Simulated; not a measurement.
**AuBr: frozen-core PAW against all-electron methods**

```yaml
crystal:
  lattice:
    - [4.48550, 0.00000, 0.00000]
    - [-2.24275, 3.88456, 0.00000]
    - [0.00000, 0.00000, 8.04661]
  atoms:
    - { symbol: Au, position: [0.33333, 0.66667, 0.93803] }
    - { symbol: Au, position: [0.66667, 0.33333, 0.43803] }
    - { symbol: Br, position: [0.33333, 0.66667, 0.43797] }
    - { symbol: Br, position: [0.66667, 0.33333, 0.93797] }
```

Atoms are numbered in the order listed.

The cell was built from the wurtzite type and relaxed in the same program, and has space group P6_3/mmc; it needn't be a known or the stable phase. The relaxation left the symmetry of that type.

Spin–orbit coupling is left out, though it moves levels of the heavy atoms by tenths of an eV or more.

All numbers are computed: DFT, PBE, PAW with the program's default frozen-core files, scalar-relativistic; DFT, PBE, all-electron LAPW, scalar-relativistic.

For PAW: a Γ-centred 9×9×5 k mesh, Fermi–Dirac smearing of 0.05 eV, cutoff 420 eV, no spin polarisation. LAPW targets a basis error of 1 meV/atom. The runs share mesh, smearing and spin set-up. Plane-wave (PAW) pressures include the program's estimate of the Pulay term.

Stress and pressure are positive in compression.

Levels count from the Fermi level.

PAW results:

```csv
quantity,PAW
pressure (GPa),0.00
highest filled level at Γ (eV),-0.012
lowest empty level at Γ (eV),0.120
highest filled level at A (eV),-0.049
lowest empty level at A (eV),5.262
highest filled level at L (eV),-1.349
lowest empty level at L (eV),2.496
```

Question: What does full-potential LAPW give for the same quantities?

Answer: 
```tsv
quantity	LAPW
pressure (GPa)	0.01
highest filled level at Γ (eV)	-0.012
lowest empty level at Γ (eV)	0.118
highest filled level at A (eV)	-0.049
lowest empty level at A (eV)	5.260
highest filled level at L (eV)	-1.352
lowest empty level at L (eV)	2.495
```

Timing: of two timed runs behind this (inputs of 4 atoms), the shorter took 95 s of wall time and the longer 9.4 min, on one thread (processor not recorded). The program was a development build.
